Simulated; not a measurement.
**Structure relaxation of NbP₂**

The calculation used an electronic-structure code, DFT PBE, scalar-relativistic, plane waves, PAW. Cutoff 420 eV, Γ-centred k mesh, Gaussian smearing, no spin polarisation in the final step.

NbP₂ was placed on the CaCl2 structure type (Pnnm, No. 58), with Nb in place of Ca, P in place of Cl, at a guessed volume.

```xyz
6
Lattice="5.2417 0.0000 0.0000 0.0000 5.4013 0.0000 0.0000 0.0000 3.5280" Properties=species:S:1:pos:R:3 pbc="T T T"
Nb    2.6208    2.7006    1.7640
Nb    0.0000    0.0000    0.0000
P     1.1794    4.4561    1.7640
P     3.8002    3.6459    0.0000
P     4.0623    0.9452    1.7640
P     1.4415    1.7554    0.0000
```

Cell and atoms relax at zero pressure; the relaxation can't lower the symmetry of the start. After a coarse first stage the cell is made exact in the group found at 0.06 Å.

Energies over the elements count from the elements' standard structures at the same level, with no empirical corrections.

(1) What does it relax into?

(2) What are its volume, energy, density and gap?

Answers

(1) It ends in P4_2/mnm (No. 136). The result has the rutile structure. Conventional cell: a = 6.261 Å, c = 3.191 Å. Around Nb lie 6 P at 2.47–2.55 Å and 2 Nb at 3.19 Å; around P lie 3 Nb at 2.47–2.55 Å.

```xyz
6
Lattice="6.2605 0.0000 0.0000 0.0000 6.2605 0.0000 0.0000 0.0000 3.1909" Properties=species:S:1:pos:R:3 pbc="T T T"
Nb    3.1303    3.1303    1.5955
Nb    0.0000    0.0000    0.0000
P     1.3297    4.9308    1.5955
P     4.4600    4.4600    0.0000
P     4.9308    1.3297    1.5955
P     1.8006    1.8006    0.0000
```

(2) The volume per atom is 20.84 Å³. The density is 4.11 g/cm³ and the energy over the elements is -0.12 eV/atom. The gap on the 6×6×12 mesh is 0 eV (a metal).

The final run used a 6×6×12 mesh on its 6-atom cell and 0.10 eV smearing. The k mesh leaves about 4 meV/atom of noise in metals. Symmetry constrained the relaxation, so the result can be a saddle point. The steps took of the order of 100 core-seconds in all.

Hardware for the timed runs behind this: one thread of Intel Xeon Platinum 8259CL (Skylake/Cascade Lake). The hosts were shared with other jobs. The program was a development build.
